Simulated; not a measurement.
**Band table of GaN (zincblende type)**

```
Ga N
1.0
     0.00000    1.93808    1.93808
     1.93808    0.00000    1.93808
     1.93808    1.93808    0.00000
Ga N
1 1
Cartesian
  0.0000 0.0000 0.0000
  0.9690 0.9690 0.9690
```

The cell comes from a relaxation on PAW files under the same functional, begun from a prototype that needn't be the stable phase.

Level of theory: DFT with r²SCAN, scalar-relativistic, in the program; a Γ-centred 17×17×17 k mesh, Fermi–Dirac smearing of 0.08 eV, no spin polarisation. LAPW: all electrons, basis error target 1 meV/atom.

This run: volume at 0.64 of the series' base cell.

The structure type is held throughout; the real material can change phase at far lower pressure.

Path points, in fractions of the reciprocal vectors: Γ (0.000, 0.000, 0.000), X (-0.500, -0.500, 0.000), U (-0.375, -0.375, 0.250), K (-0.375, 0.000, 0.375), L (0.000, 0.000, 0.500), W (-0.500, -0.250, 0.250). The distance column jumps between branches of the path. Levels in eV from the valence-band top; bands 6 to 15, counted from the lowest band of the run. The gap is 3.85 eV, the pressure 223.8 GPa.

```
# k(1/Å) point b6 b7 b8 b9 b10 b11 b12 b13 b14 b15
0.000 Γ -21.89 -15.57 -15.57 -15.57 -14.40 -14.40 0.00 0.00 0.00 5.05
0.203 - -21.78 -15.59 -15.54 -15.54 -14.42 -14.39 -0.38 -0.23 -0.23 5.43
0.405 - -21.45 -15.61 -15.45 -15.45 -14.46 -14.37 -1.27 -0.85 -0.85 6.24
0.608 - -20.95 -15.64 -15.30 -15.30 -14.51 -14.32 -2.40 -1.72 -1.72 6.78
0.810 - -20.35 -15.63 -15.11 -15.11 -14.49 -14.28 -3.67 -2.67 -2.67 6.47
1.013 - -19.75 -15.61 -14.90 -14.90 -14.30 -14.23 -5.07 -3.57 -3.57 5.56
1.216 - -19.27 -15.61 -14.70 -14.70 -14.19 -13.80 -6.53 -4.31 -4.31 4.65
1.418 - -18.99 -15.63 -14.55 -14.55 -14.16 -13.10 -7.84 -4.80 -4.80 4.05
1.621 X -18.90 -15.64 -14.50 -14.50 -14.15 -12.69 -8.45 -4.97 -4.97 3.85
1.693 - -18.90 -15.64 -14.50 -14.50 -14.15 -12.67 -8.45 -5.04 -4.95 3.91
1.764 - -18.90 -15.62 -14.52 -14.51 -14.16 -12.60 -8.44 -5.26 -4.90 4.08
1.836 - -18.90 -15.59 -14.55 -14.53 -14.18 -12.51 -8.42 -5.59 -4.81 4.33
1.908 - -18.91 -15.56 -14.59 -14.55 -14.19 -12.38 -8.40 -6.00 -4.70 4.64
1.979 - -18.91 -15.53 -14.61 -14.58 -14.21 -12.24 -8.38 -6.43 -4.55 4.97
2.051 - -18.92 -15.49 -14.64 -14.61 -14.24 -12.09 -8.38 -6.83 -4.38 5.32
2.122 - -18.94 -15.45 -14.65 -14.65 -14.26 -11.97 -8.44 -7.14 -4.18 5.67
2.194 U -18.96 -15.42 -14.69 -14.65 -14.29 -11.88 -8.56 -7.28 -3.96 6.02
3.187 K -18.96 -15.42 -14.69 -14.65 -14.29 -11.88 -8.56 -7.28 -3.96 6.02
3.402 - -19.08 -15.34 -14.83 -14.62 -14.36 -12.16 -8.75 -6.98 -3.21 7.11
3.617 - -19.31 -15.30 -14.98 -14.64 -14.43 -13.09 -8.02 -6.13 -2.39 8.30
3.831 - -19.71 -15.28 -15.13 -14.84 -14.48 -13.85 -6.78 -4.96 -1.62 9.31
4.046 - -20.26 -15.33 -15.26 -15.16 -14.49 -14.19 -5.29 -3.59 -0.97 8.66
4.261 - -20.87 -15.47 -15.39 -15.33 -14.48 -14.33 -3.66 -2.21 -0.50 7.50
4.476 - -21.41 -15.56 -15.49 -15.45 -14.44 -14.38 -2.02 -1.03 -0.20 6.40
4.691 - -21.76 -15.57 -15.55 -15.54 -14.41 -14.40 -0.62 -0.26 -0.05 5.47
4.906 Γ -21.89 -15.57 -15.57 -15.57 -14.40 -14.40 0.00 0.00 0.00 5.05
5.082 - -21.80 -15.57 -15.56 -15.56 -14.40 -14.40 -0.47 -0.08 -0.08 5.34
5.257 - -21.56 -15.55 -15.51 -15.51 -14.41 -14.41 -1.67 -0.29 -0.29 6.01
5.432 - -21.19 -15.49 -15.44 -15.44 -14.41 -14.41 -3.25 -0.60 -0.60 6.77
5.608 - -20.73 -15.37 -15.37 -15.32 -14.39 -14.39 -5.03 -0.94 -0.94 7.45
5.783 - -20.25 -15.32 -15.32 -14.99 -14.36 -14.36 -6.85 -1.27 -1.27 7.95
5.959 - -19.86 -15.29 -15.29 -14.42 -14.31 -14.31 -8.60 -1.53 -1.53 8.23
6.134 - -19.61 -15.28 -15.28 -14.27 -14.27 -13.63 -10.14 -1.71 -1.71 8.34
6.310 L -19.52 -15.28 -15.28 -14.25 -14.25 -13.07 -10.95 -1.77 -1.77 8.37
6.453 - -19.50 -15.28 -15.26 -14.30 -14.25 -13.00 -10.89 -2.02 -1.86 8.57
6.596 - -19.43 -15.29 -15.20 -14.41 -14.26 -12.81 -10.73 -2.70 -2.12 9.02
6.740 - -19.33 -15.29 -15.12 -14.51 -14.28 -12.58 -10.44 -3.62 -2.57 8.92
6.883 - -19.21 -15.28 -15.05 -14.56 -14.31 -12.34 -10.02 -4.62 -3.20 8.36
7.026 - -19.09 -15.28 -14.99 -14.54 -14.35 -12.10 -9.48 -5.59 -3.97 7.94
7.169 - -19.00 -15.29 -14.95 -14.47 -14.39 -11.86 -8.86 -6.38 -4.82 7.70
7.313 - -18.94 -15.31 -14.92 -14.45 -14.39 -11.66 -8.33 -6.81 -5.66 7.57
7.456 W -18.92 -15.31 -14.90 -14.46 -14.37 -11.57 -8.14 -6.75 -6.18 7.54
7.557 - -18.92 -15.33 -14.89 -14.47 -14.35 -11.62 -8.15 -6.68 -6.13 7.35
7.659 - -18.91 -15.37 -14.85 -14.48 -14.32 -11.75 -8.20 -6.49 -5.99 6.85
7.760 - -18.91 -15.43 -14.80 -14.49 -14.28 -11.93 -8.26 -6.21 -5.79 6.18
7.861 - -18.91 -15.49 -14.73 -14.49 -14.24 -12.14 -8.33 -5.88 -5.56 5.48
7.963 - -18.91 -15.55 -14.65 -14.49 -14.20 -12.35 -8.38 -5.54 -5.33 4.84
8.064 - -18.90 -15.60 -14.57 -14.50 -14.17 -12.53 -8.42 -5.24 -5.14 4.31
8.165 - -18.90 -15.63 -14.52 -14.50 -14.16 -12.65 -8.45 -5.04 -5.01 3.97
8.267 X -18.90 -15.64 -14.50 -14.50 -14.15 -12.69 -8.45 -4.97 -4.97 3.85
```

The run behind this (2 atoms in its input) took 2.3 min of wall time on one thread of Intel Xeon at 2.5 GHz (Skylake/Cascade Lake), with a peak memory of 0.57 GiB. The command was `dft run input.yaml --threads 1 --pin off --max-ram 2048MiB --backend cpu --events-out ev --progress --plain --runs-dir out`. The host was shared with other jobs. The program was a development build.
